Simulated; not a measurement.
How far is this Nb₃Te₈Mo from the hull?

Theory: DFT PBE, scalar-relativistic, plane waves, PAW. All cells share a 420 eV cutoff and Γ-centred k meshes spaced at most about 0.3 Å⁻¹ (about 0.25 or finer for metals, 2π included). Cells run with spin keep no moment; the others have no spin polarisation.

Energies over the elements count from the elements' standard structures at the same level, with no fitted energy shifts.

All energies are static (0 K, no zero-point motion). Weakly bound directions are ill-defined at this level, which has no dispersion term (Nb3Te8Mo P-3m1, Te2Mo P6_3/mmc, NbTe2 C2/m). These runs have no spin–orbit coupling, which can matter for Te. The reference form of Te is held partly by dispersion forces, which this level lacks.

The competitors are the elements and 10 reference phases of this chemical system (from databases or known types, among them Nb2Te3, Nb3Te, Nb3Te4, Nb5Te4, NbTe, NbTe2, NbTe4, Te2Mo), relaxed at the same level; other known phases may be missing.

The candidate was reached from: Nb/Mo ordered on a cell of NbTe2.

```cif
data_structure
_symmetry_space_group_name_H-M 'P-3m1'
_symmetry_Int_Tables_number 164
_cell_length_a 7.2658
_cell_length_b 7.2658
_cell_length_c 7.7569
_cell_angle_alpha 90.000
_cell_angle_beta 90.000
_cell_angle_gamma 120.000
_cell_volume 354.64
loop_
_atom_site_label
_atom_site_type_symbol
_atom_site_symmetry_multiplicity
_atom_site_Wyckoff_symbol
_atom_site_fract_x
_atom_site_fract_y
_atom_site_fract_z
_atom_site_occupancy
Nb1 Nb 3 e 0.00000 0.50000 0.00000 1
Te1 Te 2 d 0.33333 0.66667 0.75778 1
Te2 Te 6 i 0.32928 0.16464 0.76267 1
Mo1 Mo 1 a 0.00000 0.00000 0.00000 1
```

The lowest competing mixture at this composition:

```
phase         space group             source  share of atoms  ΔE_f (eV/atom)
Te2Mo  P6_3/mmc (No. 194)  Materials Project          0.2500          -0.267
NbTe2       C2/m (No. 12)                COD          0.7500          -0.462
```

Q: What are the hull's energy here, the candidate's formation energy and its margin?

A: The hull lies at -0.413 eV/atom, the weighted sum of the last column. The candidate has -0.343 eV/atom, which is 70 meV/atom above it. The candidate matches no cell in the subsets of the Crystallography Open Database and the Materials Project at hand. It is metastable at best. Whether it is a true minimum wasn't tested by phonons.
